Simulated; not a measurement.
A relaxed cell of SnGeTe₂ is given with its symmetry left out. The cell was found from a structure generator's guess, not taken from experiment.

All numbers below come from DFT PBE, scalar-relativistic, plane waves, PAW. Cutoff 420 eV, Γ-centred mesh, Gaussian smearing, no spin polarisation.

```
Sn Ge Te
1.0
     4.54735    0.00000    0.00000
     0.00000    4.36899    0.00000
    -0.47458    0.00000   12.52967
Sn Ge Te
2 2 4
Direct
  0.75161 0.50000 0.36659
  0.26976 0.00000 0.62109
  0.80505 0.50000 0.87171
  0.28969 0.00000 0.11460
  0.70040 0.50000 0.12248
  0.74243 0.50000 0.64090
  0.22324 0.00000 0.37573
  0.21782 0.00000 0.88689
```

The zero of energy is the elements' standard structures at the same level; no fitted shifts are applied. The references include grey tin.

Question: What space group does it have?

Answer: Pm (No. 6), with Sn and Ge ordered on rock salt sites. Conventional cell: a = 4.547 Å, b = 4.369 Å, c = 12.539 Å, β = 92.2°. Around Sn on its first site lie 3 Te at 3.06 Å, 2 Te at 3.25 Å and 1 Te at 3.44 Å; Sn on its second site is surrounded by 3 Te at 3.07–3.08 Å and 3 Te at 3.26–3.35 Å; Ge on its first site is surrounded by 3 Te at 2.88–2.90 Å, 1 Te at 3.20 Å and 2 Te at 3.46 Å; around Te on its first site lie 2 Ge at 2.87 Å, 1 Sn at 3.06 Å, 1 Ge at 3.20 Å and 2 Ge at 3.46 Å; 4 more sites not described.

Question: How far does it lie from the elements in energy?

Answer: −0.174 eV/atom. It lies below the elements, which doesn't yet make it stable against other compounds or structures.

Question: Is it a metal?

Answer: No, the gap on the 8×8×4 mesh is 0.32 eV.

The last run used an 8×8×4 mesh (in the run's order of axes) for its 8-atom cell and Gaussian smearing of 0.02 eV. Spin–orbit coupling, which can matter for Te, is left out. Kohn–Sham gaps at this level usually fall short of measured ones. The missing spin–orbit coupling can work the other way here. The reference form of Te is held partly by dispersion forces, which this level lacks. Small gaps are read on the mesh alone, and bands can cross between its points. A structure relaxed within its symmetry needn't be a true minimum.

Wall time of the runs with 8 atoms in the input, where recorded: PBE single point, 2.8 s; PBE cell relaxation, 39 s. They ran on 4 threads of Intel Xeon 6975P-C (Granite Rapids). Launch command: `dft run input.yaml --threads 4 --pin off --max-ram 8192MiB --backend cpu --events-out ev --progress --plain --runs-dir out`. Each time covers all that its run computed. The hosts were shared with other jobs. The program was a development build.
